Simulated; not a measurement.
The cell is La4Y2O9 on the sites of the B-type structure (relaxed group Cm); cell and atoms were relaxed with r2SCAN. It is monoclinic, Cm (No. 8); conventional cell a = 14.523 Å, b = 3.676 Å, c = 9.053 Å, β = 100.8°, 15.82 Å³ an atom. Y has 6 O at 2.24–2.62 Å; La has 7 O at 2.35–2.73 Å; Y has 6 O at 2.19–2.54 Å; La has 7 O at 2.39–2.85 Å; La has 7 O at 2.36–2.81 Å; La has 7 O at 2.34–2.72 Å; O has 3 La at 2.47–2.53 Å and 2 Y at 2.62 Å; O has 4 La at 2.34–2.39 Å (further sites aren't listed).

```xyz
15
Lattice="7.2614 -1.8379 -0.0487 7.2614 1.8379 -0.0487 -1.6402 0.0000 8.9036" Properties=species:S:1:pos:R:3 pbc="T T T"
Y     4.5771    0.0000    4.4035
La    8.3921    0.0000    4.3105
Y    13.8283    0.0000    1.5238
La    3.1533    0.0000    7.6190
La    9.8778    0.0000    1.2122
La   -0.7645    0.0000    7.1749
O    11.4529    0.0000    6.1810
O     1.0171    0.0000    8.6922
O     1.5623    0.0000    5.7640
O     6.4237    0.0000    5.6659
O     6.2087    0.0000    2.8650
O     7.3381    0.0000    0.0060
O    12.0617    0.0000    0.2249
O    10.9637    0.0000    3.3901
O     1.3480    0.0000    2.5617
```

The questions ask for values computed with an electronic-structure code on this geometry. These are computed values for a non-magnetic cell that may be hypothetical; none is a measurement.

Q: Is there a gap with r2SCAN, and of what kind?

A: The r2SCAN gap is indirect, 3.95 eV (k = (-0.104, 3/8, -0.344) to Y₂), below the direct gap of 4.15 eV at Y₂.

Q: How does the gap change from r2SCAN to PBE+SOC (8×8×4)?

A: The PBE+SOC gap is indirect, 3.46 eV (D to Y₂), below the direct gap of 3.70 eV at Y₂. The gap differs by -0.49 eV from r2SCAN's.

Q: Estimate the gap with HSE06 on 4×4×2.

A: The HSE06 gap is indirect, 5.00 eV (k = (-0.104, 3/8, -0.344) to Y₂), below the direct gap of 5.20 eV at Y₂. The gap differs by +1.05 eV from r2SCAN's.

Q: How strongly does the crystal screen a field with clamped ions (r2SCAN)?

A: The clamped-ion dielectric constant comes out as 4.17, 4.32 and 4.32 along x, y and z. Born charges, averaged over directions: Y +3.68 to +3.83, La +4.03 to +4.09, O -2.75 to -2.51 e. The program notes that the ground state's band table doesn't vouch for all the bands that the response reads.

Q: What do these levels agree on?

A: All these functionals give a gap of the same kind, indirect.

Only the levels marked +SOC include spin-orbit coupling.

Where an edge lies off the special points, it is a point of the mesh or the k point where a search put PBE's edge or least direct gap, reused for the other functionals, whose own edges may lie a little apart.

Coordinates of k points refer to the reciprocal vectors of the primitive cell of the runs.

The meshes of the hybrids are coarse, so their gaps aren't converged to the digits shown.

PBE's own run along the path (3.50 eV) came before the search for the edges and missed one, so it isn't listed.

Run times: 8 timed runs behind this (inputs of 15 atoms) needed 19 s to 2.9 min of wall time each (median 56 s), on one NVIDIA H100 GPU, with 2 threads of AMD EPYC 7R13 (Zen 3). For example: r2SCAN single point, 19 s; PBE band structure, 20 s; r2SCAN relaxation, 53 s; PBE relaxation, 60 s; HSE06 single point, 2.2 min. This isn't a like-for-like benchmark. The hosts were shared, and the program was a development build.
